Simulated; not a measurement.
Input

```yaml
crystal:
  lattice:
    - [14.0, 0.0, 0.0]
    - [0.0, 14.4, 0.0]
    - [0.0, 0.0, 14.8]
  atoms:
    - { symbol: Ni, position: [0.5, 0.5, 0.5], spin: 4.0 }
  symmetry: { detect: false, time_reversal: true }
hamiltonian:
  xc: r2scan
  pseudopotentials:
    kind: paw
    paw:
      Ni: "pseudopotentials/Ni.paw"
basis:
  ecutwfc: 500
  fft_grid_basis: typed
kpoints:
  mp_grid: { grid: [1, 1, 1], shift: [0, 0, 0] }
magnetization:
  spin_polarized: true
scf:
  occupations: { method: fermi_dirac, width: 0.01 }
output:
  write_density: true
  write_potential: true
  elf: true
  volumetric_format: npy
```

Terminal output

```
Warning: where an SCF of this run starts from atoms to list the orders of its open shells, Ni (site 0, from 0) starts with 2.00 μB on its 3d shell, in the place of the 4.00 μB that the deck gives it: its open shells can hold no more by Hund's first rule. To start from spheres of the given moment, type scf.initial_density.shell_occupations: []
Engine: dft, x86_64-unknown-linux-gnu
Pseudopotentials: kind: paw
Pseudopotential: Ni, paw, valence charge 18, recommended cutoff 500 eV (meta_gga) 
Functional definition: r2SCAN
  parameter k0 = 0.174
  parameter k1 = 0.065
  parameter a1 = 4.9479
  exchange = r2scan_x(k0 = k0, k1 = k1, a1 = a1)
  correlation = r2scan_c
Crystal: 1 atoms, lattice volume = 2983.680 Å³
Basis set: ecut = 500 eV, 75747 PW (Γ), exchange–correlation on 432×432×432 points (64 copies of the dense FFT grid, shifted against one another)
Bands: 15, of which v1, the nominal top of the filled ones, is band 9 counted from 1 (8 counted from 0)
Symmetry: 1 space group operations
k-points: 1
Non-local potential: Ni, projectors of the file, l = 0: 3, l = 1: 2, l = 2: 3, l = 3: 1
PAW form: soft (Blöchl's): semilocal exchange-correlation on the pseudo side does not see the compensation charge
PAW frozen core: Ni, regenerated for the run's functional (the file was generated under x = pbe(κ = 0.804, μ = 0.2195149727645171), c = pbe(β = 0.06672455060314922))
PAW one-centre angular grid: Ni, 590 points (default); XC on 160 Gauss nodes
Initial density: superposition of atomic densities (neutral atoms: chi_scale 0, normalization atom)
Starting moments: Σ|m| = 4 μB on 1 of 1 site
Initial wavefunctions: pseudopotential atomic-orbital guess
Functional: x = r2scan, c = r2scan; τ floored in thin density (d = 2e-4 eV/Å³)
SCF iter   1: F=—  HF=-5838.762598 eV  |F-HF|=—  |Δ(HF+E_count)|=         —  Δρ=9.81e-3 (↑1.95e-3 ↓9.81e-3)  dr2=2.87e0  dr2_τ=5.45e-3  dr2_m=4.25e-1  M=2.000 μB ∫|m|=2.002 μB  β_m=1.00  ethr=3.10e-3  ⟨swp⟩=9.5  Hψ=214  notcnv=0
Mixer restart at iter 1: flushing history
SCF iter   2: F=—  HF=-5839.018768 eV  |F-HF|=—  |Δ(HF+E_count)|=   2.56e-1  Δρ=9.35e-4 (↑9.35e-4 ↓6.28e-4)  dr2=5.71e-2  dr2_τ=4.61e-3  dr2_m=8.24e-3  M=2.000 μB ∫|m|=2.002 μB  β_m=1.00  ethr=3.10e-3  ⟨swp⟩=3.5  Hψ=82  notcnv=0  defer=2  κ⁻¹=1.0e0(r=1)
spin=Collinear: Resta preconditioning applied to the charge; magnetization (m = ρ↑ − ρ↓) channel mixes plain (no charge-response kernel on spin).
SCF iter   3: F=—  HF=-5841.687407 eV  |F-HF|=—  |Δ(HF+E_count)|=         —  Δρ=8.32e-3 (↑3.84e-4 ↓8.32e-3)  dr2=3.53e-1  dr2_τ=8.08e-3  dr2_m=4.84e-1  M=2.000 μB ∫|m|=2.031 μB  β_m=1.00  ethr=3.17e-4  ⟨swp⟩=4.0  Hψ=74  notcnv=0  defer=2  κ⁻¹=1.0e0(r=1)
SCF iter   4: F=—  HF=-5840.542716 eV  |F-HF|=—  |Δ(HF+E_count)|=    1.14e0  Δρ=1.30e-3 (↑2.83e-4 ↓1.30e-3)  dr2=4.73e-2  dr2_τ=3.29e-4  dr2_m=1.27e-2  M=2.000 μB ∫|m|=2.040 μB  β_m=1.00  ethr=2.78e-4  ⟨swp⟩=5.5  Hψ=95  notcnv=0  defer=2  κ⁻¹=1.0e0(r=1)
...
SCF iter  16: F=—  HF=-5840.635296 eV  |F-HF|=—  |Δ(HF+E_count)|=   3.44e-5  Δρ=1.85e-5 (↑4.33e-6 ↓1.85e-5)  dr2=4.52e-6  dr2_τ=2.99e-8  dr2_m=1.79e-6  M=2.000 μB ∫|m|=2.041 μB  β_m=1.00  ethr=2.15e-8  ⟨swp⟩=6.0  Hψ=89  notcnv=0  defer=2  κ⁻¹=1.8e-4(r=7)
SCF iter  17: F=—  HF=-5840.635618 eV  |F-HF|=—  |Δ(HF+E_count)|=   3.21e-4  Δρ=2.33e-5 (↑7.66e-6 ↓2.33e-5)  dr2=7.33e-6  dr2_τ=4.01e-7  dr2_m=3.28e-6  M=2.000 μB ∫|m|=2.041 μB  β_m=1.00  ethr=2.15e-8  ⟨swp⟩=7.5  Hψ=114  notcnv=0  defer=2  κ⁻¹=2.2e-4(r=7)
SCF iter  18: F=—  HF=-5840.635648 eV  |F-HF|=—  |Δ(HF+E_count)|=   3.07e-5  Δρ=5.64e-5 (↑1.95e-5 ↓5.64e-5)  dr2=3.77e-5  dr2_τ=9.01e-7  dr2_m=3.41e-5  M=2.000 μB ∫|m|=2.043 μB  β_m=1.00  ethr=2.15e-8  ⟨swp⟩=5.0  Hψ=92  notcnv=0  defer=2
Mixer restart at iter 18: flushing history
SCF iter  19: F=—  HF=-5840.635462 eV  |F-HF|=—  |Δ(HF+E_count)|=   1.86e-4  Δρ=2.54e-5 (↑1.12e-5 ↓2.54e-5)  dr2=1.16e-5  dr2_τ=1.21e-7  dr2_m=2.66e-6  M=2.000 μB ∫|m|=2.043 μB  β_m=1.00  ethr=2.15e-8  ⟨swp⟩=6.5  Hψ=103  notcnv=0  defer=2  κ⁻¹=1.0e0(r=1)
SCF iter  20: F=—  HF=-5840.635479 eV  |F-HF|=—  |Δ(HF+E_count)|=   1.64e-5  Δρ=2.87e-5 (↑1.12e-5 ↓2.87e-5)  dr2=1.69e-5  dr2_τ=6.08e-8  dr2_m=2.39e-6  M=2.000 μB ∫|m|=2.043 μB  β_m=1.00  ethr=2.15e-8  ⟨swp⟩=5.0  Hψ=77  notcnv=0  defer=2  κ⁻¹=2.3e-2(r=2)
SCF iter  21: F=—  HF=-5840.635458 eV  |F-HF|=—  |Δ(HF+E_count)|=   2.08e-5  Δρ=2.76e-5 (↑9.80e-6 ↓2.76e-5)  dr2=1.48e-5  dr2_τ=6.20e-8  dr2_m=2.53e-6  M=2.000 μB ∫|m|=2.043 μB  β_m=1.00  ethr=2.15e-8  ⟨swp⟩=3.0  Hψ=61  notcnv=0  defer=2  κ⁻¹=3.5e-1(r=2)
SCF iter  22: F=—  HF=-5840.635608 eV  |F-HF|=—  |Δ(HF+E_count)|=   1.50e-4  Δρ=3.11e-5 (↑2.03e-5 ↓3.11e-5)  dr2=2.13e-5  dr2_τ=4.64e-7  dr2_m=4.32e-6  M=2.000 μB ∫|m|=2.043 μB  β_m=1.00  ethr=2.15e-8  ⟨swp⟩=6.0  Hψ=99  notcnv=0  defer=2
Mixer restart at iter 22: flushing history
SCF iter  23: F=—  HF=-5840.635523 eV  |F-HF|=—  |Δ(HF+E_count)|=   8.46e-5  Δρ=3.49e-5 (↑1.55e-5 ↓3.49e-5)  dr2=2.55e-5  dr2_τ=7.65e-8  dr2_m=3.47e-6  M=2.000 μB ∫|m|=2.042 μB  ethr=2.15e-8  ⟨swp⟩=18.0  Hψ=281  notcnv=0
Mixer restart at iter 23: flushing history
iteration 23: the SCF's residuals had fallen too slowly under its mixing. It goes on by minimising its free energy, and can end on another state than longer mixing would; under `scf.algorithm: density_mixing` no SCF does so, but by `scf.convergence.dm_fallback`
SCF iter  24: F=—  HF=-5840.635767 eV  |F-HF|=—  |Δ(HF+E_count)|=   2.44e-4  Δρ=3.21e-5 (↑3.21e-5 ↓2.16e-5)  dr2=3.43e-5  dr2_τ=6.19e-7  dr2_m=2.92e-6  M=2.000 μB ∫|m|=2.044 μB  ethr=2.15e-8  ⟨swp⟩=12.0  Hψ=315  notcnv=0
SCF iter  25: F=—  HF=-5840.637241 eV  |F-HF|=—  |Δ(HF+E_count)|=   1.47e-3  Δρ=2.59e-5 (↑2.59e-5 ↓1.86e-5)  dr2=9.32e-6  dr2_τ=5.96e-7  dr2_m=8.51e-6  M=2.000 μB ∫|m|=2.060 μB  ethr=2.15e-8  ⟨swp⟩=13.0  Hψ=256  notcnv=0
SCF iter  26: F=—  HF=-5840.637303 eV  |F-HF|=—  |Δ(HF+E_count)|=   6.21e-5  Δρ=3.29e-5 (↑6.79e-6 ↓3.29e-5)  dr2=2.51e-5  dr2_τ=5.42e-8  dr2_m=5.15e-6  M=2.000 μB ∫|m|=2.064 μB  ethr=2.15e-8  ⟨swp⟩=11.0  Hψ=218  notcnv=0
SCF iter  27: F=—  HF=-5840.637301 eV  |F-HF|=—  |Δ(HF+E_count)|=   2.17e-6  Δρ=3.80e-6 (↑2.09e-6 ↓3.80e-6)  dr2=5.01e-7  dr2_τ=1.09e-9  dr2_m=2.64e-8  M=2.000 μB ∫|m|=2.063 μB  ethr=2.15e-8  ⟨swp⟩=6.0  Hψ=140  notcnv=0
SCF iter  28: F=-5840.637301 eV  HF=-5840.637301 eV  |F-HF|=1.63e-9  |Δ(HF+E_count)|=   2.44e-7  Δρ=6.58e-7 (↑6.58e-7 ↓5.47e-7)  dr2=1.41e-8  dr2_τ=1.44e-10  dr2_m=5.02e-9  M=2.000 μB ∫|m|=2.063 μB  ethr=5.56e-10  ⟨swp⟩=4.5  Hψ=133  notcnv=0
SCF iter  29: F=-5840.637301 eV  HF=-5840.637301 eV  |F-HF|=1.40e-9  |Δ(HF+E_count)|=  1.98e-10  Δρ=6.49e-7 (↑6.49e-7 ↓5.47e-7)  dr2=1.39e-8  dr2_τ=1.45e-10  dr2_m=4.90e-9  M=2.000 μB ∫|m|=2.063 μB  ethr=7.84e-11  ⟨swp⟩=1.0  Hψ=96  notcnv=0
SCF 1 converged in 29 iterations: F = -5840.637301 eV  dr2 = 1.39e-8
at 3 of the mixer's solves, the last at iteration 21, it left a direction of its history that read negative out of its fit and stepped the other way along it
WARN: iteration 29: the free energy's least curvature, by which a run leaves a close that is no minimum, was not read, or the SCF from beside it or across a barrier not made, at this close: the run had been asked to end by then. Run the deck again, in a run directory of its own, to have that done
```

The run was cut off at its time limit.

Run time: the run behind this was stopped at its time limit after 20 min of wall time on 4 threads of Intel Xeon Platinum 8259CL (Skylake/Cascade Lake). Launch command: `dft run input.yaml --threads 4 --pin off --max-ram 10240MiB --backend cpu --events-out ev --progress --plain --runs-dir out`. The host was shared, so the time is rough. The program was a development build.
